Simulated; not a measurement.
Computed with DFT PBE, scalar-relativistic, plane waves, PAW. All cells share a 420 eV cutoff and Γ-centred k meshes spaced at most about 0.3 Å⁻¹ (about 0.25 or finer for metals, 2π included). No spin polarisation.

Temperature and zero-point effects are left out.

Question: Order these relaxed structures of Nb₂SiO₂ by energy, lowest first, with the energy over the lowest of them.
A. Space group I4/mmm (No. 139), tetragonal, a = 2.881 Å, c = 14.372 Å. Nb is surrounded by 4 O at 2.21 Å, 1 O at 2.38 Å, 4 Si at 2.84 Å and 4 Nb at 2.88 Å; around Si lie 2 O at 2.83 Å, 8 Nb at 2.84 Å and 4 Si at 2.88 Å; O has 4 Nb at 2.21 Å, 1 Nb at 2.38 Å, 4 O at 2.55 Å, 1 Si at 2.83 Å and 4 O at 2.88 Å.
B. Space group R-3m (No. 166), trigonal, a = 3.002 Å, c = 29.974 Å. Nb is surrounded by 3 O at 2.06 Å, 3 Si at 2.79 Å and 6 Nb at 3.00 Å; Si is surrounded by 6 Nb at 2.79 Å, 6 Si at 3.00 Å and 2 O at 3.30 Å; around O lie 3 Nb at 2.06 Å, 6 O at 3.00 Å and 1 Si at 3.30 Å.
C. Space group P6_3/mmc (No. 194), hexagonal, a = 3.015 Å, c = 19.232 Å. Nb has 3 O at 2.08 Å, 3 Si at 2.69 Å and 6 Nb at 3.02 Å; around Si lie 6 Nb at 2.69 Å, 6 Si at 3.02 Å and 2 O at 3.19 Å; O has 3 Nb at 2.08 Å, 6 O at 3.02 Å and 1 Si at 3.19 Å.

Answer: C (0 meV/atom), A (64 meV/atom), B (92 meV/atom). All come from invented guesses. The lowest form computed isn't among them: it has space group I4/mmm (No. 139), 12.8 Å³/atom and lies 19 meV/atom below the best shown.

The k mesh leaves some 4 meV/atom of noise in the energy of each metallic cell. No dispersion correction is applied, so the spacing and binding between layers, chains or molecules are poorly described (P6_3/mmc, R-3m), and this can change margins and order among such cells. A magnetic state wasn't ruled out in cells without spin, among them P6_3/mmc, I4/mmm, R-3m. Cells relaxed within their symmetry can be saddle points. Some structure types and database cells were kept out of the candidates from the start, so a known form may be missing.
